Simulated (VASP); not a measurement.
# GaN in VASP: relaxation of the atoms with PBE

Aim: the relaxation of the atoms of GaN with PBE.

Everything below comes from runs of VASP 6.6.1. Logs are shortened: lines on timing, memory, paths and dates and some standing lists are left out, and cuts for length are marked.

**1. The slab as given**

The cell holds a slab with vacuum, 16 atoms: a = 3.189 Å, b = 5.185 Å, c = 23.206 Å, α = 90.00°, β = 90.00°, γ = 90.00°.

**2. Relaxation of the atoms, PBE**

The input, INCAR:

```
ALGO     = Fast           # electronic algorithm
EDIFF    = 1E-6           # SCF threshold, eV
EDIFFG   = -0.005         # ionic threshold
ENCUT    = 420            # plane-wave cutoff, eV
GGA      = PE             # functional
IBRION   = 2              # ionic algorithm
ISIF     = 2              # what is computed and relaxed
ISMEAR   = 0              # smearing method
LASPH    = True           # aspherical terms in the spheres
LCHARG   = False          # write CHGCAR
LREAL    = False          # projectors in reciprocal space
LWAVE    = False          # write WAVECAR
NELM     = 60             # most SCF steps
NSW      = 60             # ionic steps
PREC     = Accurate       # precision mode
SIGMA    = 0.05           # smearing width, eV
```

The input, KPOINTS:

```
k-points
0
Gamma
  6 4 1
```

The input, POSCAR:

```
GaN
1.0
    3.1890000000      0.0000000000      0.0000000000
    0.0000000000      5.1850000000      0.0000000000
    0.0000000000      0.0000000000     23.2058500422
Ga N
8 8
Direct
    0.0000000000      0.0000000000      0.3016480753
    0.5000000000      0.5000000000      0.3413184602
    0.5000000000      0.0000000000      0.4206592301
    1.0000000000      0.5000000000      0.4603296151
    0.0000000000      0.0000000000      0.5396703849
    0.5000000000      0.5000000000      0.5793407699
    0.5000000000      0.0000000000      0.6586815398
    1.0000000000      0.5000000000      0.6983519247
    0.5000000000      0.1240000000      0.3413184602
    0.0000000000      0.6240000000      0.3016480753
    1.0000000000      0.1240000000      0.4603296151
    0.5000000000      0.6240000000      0.4206592301
    0.5000000000      0.1240000000      0.5793407699
    0.0000000000      0.6240000000      0.5396703849
    1.0000000000      0.1240000000      0.6983519247
    0.5000000000      0.6240000000      0.6586815398
```

Potentials or basis: VASP PAW PBE potentials, release 64 (Ga_d, N).

On the command line:

```
$ cat potpaw_PBE.64/Ga_d/POTCAR potpaw_PBE.64/N/POTCAR > POTCAR
$ mpirun -np 1 vasp_std > vasp.out
```

OUTCAR:

```text
EDIFF = 1E-6
   EDIFFG = -0.005
   ENCUT = 420
   GGA = PE
   IBRION = 2
   ISIF = 2
   ISMEAR = 0
   LASPH = True
   LREAL = False
   NELM = 60
   NSW = 60
   PREC = Accurate

 ion  position               nearest neighbor table
   1  0.000  0.000  0.302-  10 1.95   9 1.95   9 1.95
   2  0.500  0.500  0.341-   9 1.95  10 1.95  10 1.95  12 1.95
   3  0.500  0.000  0.421-  12 1.95   9 1.95  11 1.95  11 1.95
   4  0.000  0.500  0.460-  11 1.95  14 1.95  12 1.95  12 1.95
   5  0.000  0.000  0.540-  14 1.95  11 1.95  13 1.95  13 1.95
   6  0.500  0.500  0.579-  13 1.95  16 1.95  14 1.95  14 1.95
   7  0.500  0.000  0.659-  16 1.95  15 1.95  15 1.95  13 1.95
   8  0.000  0.500  0.698-  15 1.95  16 1.95  16 1.95
   9  0.500  0.124  0.341-   2 1.95   1 1.95   1 1.95   3 1.95
  10  0.000  0.624  0.302-   1 1.95   2 1.95   2 1.95
  11  0.000  0.124  0.460-   4 1.95   5 1.95   3 1.95   3 1.95
  12  0.500  0.624  0.421-   3 1.95   2 1.95   4 1.95   4 1.95
  13  0.500  0.124  0.579-   6 1.95   7 1.95   5 1.95   5 1.95
  14  0.000  0.624  0.540-   5 1.95   4 1.95   6 1.95   6 1.95
  15  0.000  0.124  0.698-   8 1.95   7 1.95   7 1.95
  16  0.500  0.624  0.659-   7 1.95   8 1.95   8 1.95   6 1.95

  LATTYP: Found a simple orthorhombic cell.
 ALAT       =     3.1890000000
 B/A-ratio  =     1.6259015365
 C/A-ratio  =     7.2768422835

  Lattice vectors:

 A1 = (   3.1890000000,   0.0000000000,   0.0000000000)
 A2 = (   0.0000000000,   5.1850000000,   0.0000000000)
 A3 = (   0.0000000000,   0.0000000000,  23.2058500422)

Analysis of symmetry for initial positions (statically):
=====================================================================
 Subroutine PRICEL returns:
 Original cell was already a primitive cell.

 Routine SETGRP: Setting up the symmetry group for a
 simple orthorhombic supercell.

 Subroutine GETGRP returns: Found  4 space group operations
 (whereof  2 operations were pure point group operations)
 out of a pool of  8 trial point group operations.

The static configuration has the point symmetry C_1h.
 The point group associated with its full space group is C_2v.

Analysis of symmetry for dynamics (positions and initial velocities):
=====================================================================
 Subroutine PRICEL returns:
 Original cell was already a primitive cell.

 Routine SETGRP: Setting up the symmetry group for a
 simple orthorhombic supercell.

 Subroutine GETGRP returns: Found  4 space group operations
 (whereof  2 operations were pure point group operations)
 out of a pool of  8 trial point group operations.

The dynamic configuration has the point symmetry C_1h.
 The point group associated with its full space group is C_2v.

 Subroutine INISYM returns: Found  4 space group operations
 (whereof  2 operations are pure point group operations),
 and found     1 'primitive' translations

----------------------------------------------------------------------------------------

                                     Primitive cell

  volume of cell :     383.7079

  direct lattice vectors                    reciprocal lattice vectors
     3.189000000  0.000000000  0.000000000     0.313577924  0.000000000  0.000000000
     0.000000000  5.185000000  0.000000000     0.000000000  0.192864031  0.000000000
     0.000000000  0.000000000 23.205850042     0.000000000  0.000000000  0.043092582

  length of vectors
     3.189000000  5.185000000 23.205850042     0.313577924  0.192864031  0.043092582

  position of ions in fractional coordinates (direct lattice)
     0.000000000  0.000000000  0.301648075
     0.500000000  0.500000000  0.341318460
     0.500000000  0.000000000  0.420659230
     0.000000000  0.500000000  0.460329615
     0.000000000  0.000000000  0.539670385
     0.500000000  0.500000000  0.579340770
[... 8 lines left out ...]
     0.000000000  0.124000000  0.698351925
     0.500000000  0.624000000  0.658681540

  ion indices of the primitive-cell ions
   primitive index   ion index
                 1           1
                 2           2
                 3           3
                 4           4
                 5           5
                 6           6
[... 8 lines left out ...]
                15          15
                16          16
[... 63 lines left out ...]
   IBRION =      2    ionic relax: 0-MD 1-quasi-New 2-CG
   NFREE  =      1    steps in history (QN), initial steepest desc. (CG)
   ISIF   =      2    stress and relaxation
   ISYM   =      2    0-nonsym 1-usesym 2-fastsym
   POTIM  = 0.5000    time-step for ionic-motion
   TEBEG  =    0.0;   TEEND  =   0.0 temperature during run
   PSTRESS=    0.0 pullay stress
   NELECT =     144.0000    total number of electrons
   NUPDOWN=      -1.0000    fix difference up-down
   EMIN   =  10.00;   EMAX   =-10.00  energy-range for DOS
   EFERMI =   0.00;   METHOD = LEGACY
   ISMEAR =     0;   SIGMA  =   0.05  broadening in eV -4-tet -1-fermi 0-gaus
   EFERMI_NEDOS =   21; number of points for ismear=-14 and -15
   IALGO  =     68    algorithm
   IMIX   =      4    mixing-type and parameters
     AMIX     =   0.40;   BMIX     =  1.00
     AMIX_MAG =   1.60;   BMIX_MAG =  1.00
  volume/ion in A,a.u.               =      23.98       161.84
  Fermi-wavevector in a.u.,A,eV,Ry     =   1.180852  2.231486 18.972114  1.394411
  Thomas-Fermi vector in A             =   2.317136
   LORBIT       =      0    0 simple, 1 ext, 2 COOP (PROOUT), +10 PAW based schemes
   GGA     = PE    functional components
   LHFCALC =     F    Hartree Fock is set to
   AEXX    =    0.0000 exact exchange contribution
   IVDW    =     0    specifies the selected vdW correction
   LEPSILON=     F    determine dielectric tensor
   LRPA    =     F    only Hartree local field effects (RPA)
 conjugate gradient relaxation of ions
 non-spin polarized calculation
 RMM-DIIS sequential band-by-band and
 Gauss-broadening in eV      SIGMA  =   0.05
  energy-cutoff  :      420.00
  volume of cell :      383.71
 maximum number of plane-waves:      7546
 NGX is ok and might be reduce to    24
   NGX = 11   NGY = 17   NGZ = 77

--------------------------------------- Ionic step        1  -------------------------------------------

 number of electron     144.0000015 magnetization

 Free energy of the ion-electron system (eV)
  ---------------------------------------------------
  ext. energy  EPLUGINS =         0.00000000
  ---------------------------------------------------
  free energy    TOTEN  =       -93.00328139 eV

  energy without entropy =      -93.00328139  energy(sigma->0) =      -93.00328139

------------------------ aborting loop because EDIFF is reached ----------------------------------------

  FORCE on cell =-STRESS in cart. coord.  units (eV):
  Direction    XX          YY          ZZ          XY          YZ          ZX
  --------------------------------------------------------------------------------------
  -------------------------------------------------------------------------------------
  Total        2.1773817     -3.7660773      0.5783540      0.0000000      0.0000000      0.0000000
  in kB        9.0916852    -15.7253041      2.4149244      0.0000000      0.0000000      0.0000000
  external PRESSURE =      -1.4062315 kB  Pullay stress =       0.0000000 kB
[... 87 lines left out ...]
--------------------------------------- Ionic step        3  -------------------------------------------

 number of electron     144.0000027 magnetization

 E-fermi :   0.0630     XC(G=0):  -6.2188

 val. band max:       -0.1929046860   @ k =   0.0000   0.0000   0.0000
 cond. band min:       1.0235434147   @ k =   0.0000   0.0000   0.0000
 fundamental gap:      1.2164481006
 Fermi energy:         0.0630095777

 k-point     1 :       0.0000    0.0000    0.0000
  band No.  band energies     occupation
      1     -16.0923      2.00000
      2     -15.8207      2.00000
      3     -15.5803      2.00000
      4     -15.3833      2.00000
      5     -15.2675      2.00000
      6     -15.1979      2.00000
[... 1033 lines left out ...]
     83       7.3820      0.00000
     84       7.5694      0.00000
 [bands above 84 left out]

------------------------ aborting loop because EDIFF is reached ----------------------------------------

  FORCE on cell =-STRESS in cart. coord.  units (eV):
  Direction    XX          YY          ZZ          XY          YZ          ZX
  --------------------------------------------------------------------------------------
  -------------------------------------------------------------------------------------
  Total        5.0445260      4.6142343     -2.8991743      0.0000000      0.0000000      0.0000000
  in kB       21.0634829     19.2667943    -12.1055395      0.0000000      0.0000000      0.0000000
  external PRESSURE =       9.4082459 kB  Pullay stress =       0.0000000 kB
[... 31 lines left out ...]
  FREE ENERGIE OF THE ION-ELECTRON SYSTEM (eV)
  ---------------------------------------------------
  free  energy   TOTEN  =       -93.7170624201 eV

  energy  without entropy=      -93.7170624201  energy(sigma->0) =      -93.71706242

[... ionic steps 4 to 28 ...]

--------------------------------------- Ionic step       29  -------------------------------------------

 number of electron     144.0000022 magnetization

------------------------ aborting loop because EDIFF is reached ----------------------------------------
[... 95 lines left out ...]
--------------------------------------- Ionic step       31  -------------------------------------------

 number of electron     144.0000022 magnetization

 Free energy of the ion-electron system (eV)
  ---------------------------------------------------
  ext. energy  EPLUGINS =         0.00000000
  ---------------------------------------------------
  free energy    TOTEN  =       -93.93938871 eV

  energy without entropy =      -93.93938871  energy(sigma->0) =      -93.93938871

 E-fermi :  -0.1376     XC(G=0):  -6.2102

 val. band max:       -0.3975339027   @ k =   0.0000   0.0000   0.0000
 cond. band min:       1.0781217487   @ k =   0.0000   0.0000   0.0000
 fundamental gap:      1.4756556514
 Fermi energy:        -0.1375914703

 k-point     1 :       0.0000    0.0000    0.0000
  band No.  band energies     occupation
      1     -16.3815      2.00000
      2     -16.2475      2.00000
      3     -15.9489      2.00000
      4     -15.6387      2.00000
      5     -15.4415      2.00000
      6     -15.3744      2.00000
[... 1033 lines left out ...]
     83       7.0627      0.00000
     84       7.0627      0.00000
 [bands above 84 left out]

------------------------ aborting loop because EDIFF is reached ----------------------------------------

  FORCE on cell =-STRESS in cart. coord.  units (eV):
  Direction    XX          YY          ZZ          XY          YZ          ZX
  --------------------------------------------------------------------------------------
  -------------------------------------------------------------------------------------
  Total        4.7784414      4.3944292     -2.7293297      0.0000000      0.0000000      0.0000000
  in kB       19.9524434     18.3489953    -11.3963513      0.0000000      0.0000000      0.0000000
  external PRESSURE =       8.9683625 kB  Pullay stress =       0.0000000 kB
[... 31 lines left out ...]
  FREE ENERGIE OF THE ION-ELECTRON SYSTEM (eV)
  ---------------------------------------------------
  free  energy   TOTEN  =       -93.9393887123 eV

  energy  without entropy=      -93.9393887123  energy(sigma->0) =      -93.93938871

 reached required accuracy - stopping structural energy minimisation
```

Run time: 58 min. Hardware: 1 thread of Intel Xeon 6975P-C (Granite Rapids), shared host; peak memory 0.49 GiB.

What came out:

* Free energy: -93.9394 eV
* Energy gained by relaxing: 58.5 meV/atom
* Ionic steps: 31
* Largest force after relaxing: 0.004 eV/Å
* Band gap on the k mesh: 1.48 eV, direct

Forces in eV/Å, atoms in the order of the input:
```
Ga   0.000 -0.001 -0.001
Ga   0.000  0.000 -0.002
Ga   0.000  0.002 -0.003
Ga   0.000  0.001 -0.003
Ga   0.000  0.001  0.003
Ga   0.000  0.002  0.003
Ga   0.000  0.000  0.002
Ga   0.000 -0.001  0.001
N    0.000 -0.001  0.001
N    0.000 -0.001 -0.002
N    0.000 -0.001 -0.001
N    0.000  0.002 -0.003
N    0.000  0.002  0.003
N    0.000 -0.001  0.001
N    0.000 -0.001  0.002
N    0.000 -0.001 -0.001
```

The path:
| step | energy change (eV) | largest force (eV/Å) | pressure (GPa) |
| --- | --- | --- | --- |
| 1 | 0.0000 | 2.3545 | -0.14 |
| 2 | -0.7034 | 1.0967 | 0.76 |
| 3 | -0.7138 | 1.1701 | 0.94 |
| 4 | -0.8630 | 0.3832 | 1.16 |
| 5 | -0.8689 | 0.3830 | 1.22 |
| 6 | -0.8995 | 0.2532 | 1.32 |
| 7 | -0.8996 | 0.2543 | 1.32 |
| 8 | -0.9126 | 0.1860 | 1.25 |
| 9 | -0.9139 | 0.2490 | 1.22 |
| 10 | -0.9241 | 0.1611 | 1.17 |
| 11 | -0.9254 | 0.2025 | 1.14 |
| 12 | -0.9330 | 0.0897 | 1.02 |
| 13 | -0.9337 | 0.0844 | 0.97 |
| 14 | -0.9346 | 0.0536 | 0.99 |
| 15 | -0.9347 | 0.0522 | 0.98 |
| 16 | -0.9352 | 0.0283 | 0.99 |
| 17 | -0.9353 | 0.0327 | 0.99 |
| 18 | -0.9356 | 0.0186 | 0.98 |
| 19 | -0.9356 | 0.0237 | 0.98 |
| 20 | -0.9356 | 0.0372 | 0.97 |
| 21 | -0.9356 | 0.0278 | 0.97 |
| 22 | -0.9358 | 0.0192 | 0.96 |
| 23 | -0.9358 | 0.0189 | 0.94 |
| 24 | -0.9359 | 0.0193 | 0.94 |
| 25 | -0.9360 | 0.0120 | 0.93 |
| 26 | -0.9360 | 0.0125 | 0.92 |
| 27 | -0.9360 | 0.0198 | 0.91 |
| 28 | -0.9361 | 0.0078 | 0.90 |
| 29 | -0.9361 | 0.0100 | 0.90 |
| 30 | -0.9361 | 0.0091 | 0.89 |
| 31 | -0.9361 | 0.0037 | 0.90 |

Final structure:
```yaml
crystal:
  lattice:
    - [3.18900, 0.00000, 0.00000]
    - [0.00000, 5.18500, 0.00000]
    - [0.00000, 0.00000, 23.20585]
  atoms:
    - { symbol: Ga, position: [0.00000, 0.97240, 0.31004] }
    - { symbol: Ga, position: [0.50000, 0.50816, 0.33409] }
    - { symbol: Ga, position: [0.50000, 0.00108, 0.42145] }
    - { symbol: Ga, position: [0.00000, 0.50616, 0.45853] }
    - { symbol: Ga, position: [0.00000, 0.00616, 0.54147] }
    - { symbol: Ga, position: [0.50000, 0.50108, 0.57855] }
    - { symbol: Ga, position: [0.50000, 0.00816, 0.66591] }
    - { symbol: Ga, position: [0.00000, 0.47240, 0.68996] }
    - { symbol: N, position: [0.50000, 0.13122, 0.33839] }
    - { symbol: N, position: [0.00000, 0.62470, 0.29797] }
    - { symbol: N, position: [0.00000, 0.12717, 0.46019] }
    - { symbol: N, position: [0.50000, 0.62511, 0.41870] }
    - { symbol: N, position: [0.50000, 0.12511, 0.58130] }
    - { symbol: N, position: [0.00000, 0.62717, 0.53981] }
    - { symbol: N, position: [0.00000, 0.12470, 0.70203] }
    - { symbol: N, position: [0.50000, 0.63122, 0.66161] }
```

Caveat: the cutoff is under 1.25 times the usual one of these potentials, so pressure, stress and relaxed cells hold a basis-set (Pulay) error. PBE gaps usually lie below the measured ones, often by a third to a half.
